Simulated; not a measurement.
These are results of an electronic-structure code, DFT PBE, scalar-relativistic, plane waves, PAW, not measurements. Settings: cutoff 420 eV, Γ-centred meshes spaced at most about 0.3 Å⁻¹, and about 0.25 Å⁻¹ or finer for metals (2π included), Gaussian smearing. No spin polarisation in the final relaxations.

Temperature and zero-point effects are left out.

Two forms of Hg2H2Pd were relaxed alike.

1.

```
Hg H Pd
1.0
    -1.58173    1.58173    6.80560
     1.58173   -1.58173    6.80560
     1.58173    1.58173   -6.80560
Hg H Pd
2 2 1
Direct
  0.86389 0.86389 0.00000
  0.13611 0.13611 0.00000
  0.75000 0.25000 0.50000
  0.25000 0.75000 0.50000
  0.50000 0.50000 0.00000
```

2.

```
Hg H Pd
1.0
     3.21271    0.00000    0.00000
    -1.60635    2.78229    0.00000
     0.00000    0.00000    9.05720
Hg H Pd
2 2 1
Direct
  0.66667 0.33333 0.76475
  0.33333 0.66667 0.23525
  0.66667 0.33333 0.57811
  0.33333 0.66667 0.42189
  0.00000 0.00000 0.00000
```

Question: Which is lower in energy, and by how much?

Answer: Cell 2 is lower, by 111 meV/atom. Cell 1 has space group I4/mmm (No. 139), 13.6 Å³/atom and no gap on its mesh; cell 2 has space group P-3m1 (No. 164), 16.2 Å³/atom and no gap. Counting H atoms around Hg and Pd (those within 1.25 times the shortest such distance or 1.15 times the sum of covalent radii, 1.27 where that leaves under three; the shortest distance is added where it exceeds 1.18 times the sum of covalent radii), cell 1 has Hg 4, Pd 8 from 3.8 Å and cell 2 has Hg 1, Pd 6 from 4.2 Å. Even the lower one lies +0.30 eV/atom against the reference forms of the elements (uncorrected), so neither is stable at this level. Both come from invented guesses. A third cell relaxed alike, in P-3m1, lies 245 meV/atom below the lower of the two.

Weakly bound directions are ill-defined at this level, which has no dispersion term (P-3m1), and this can change margins and order among such cells. Spin–orbit coupling, which can matter for Hg, is left out. With hydrogen, zero-point motion can shift such differences by 10 meV/atom or more. Cells relaxed within their symmetry can be saddle points.

Cost: 3 of the runs behind this (PBE cell relaxation; inputs of 5 atoms) took 15 s to 2.4 min of wall time each, on one thread of Intel Xeon 6975P-C (Granite Rapids). Launch command: `dft run input.yaml --threads 1 --pin off --max-ram 2560MiB --backend cpu --events-out ev --progress --plain --runs-dir out`. The hosts were shared, and the program was a development build.
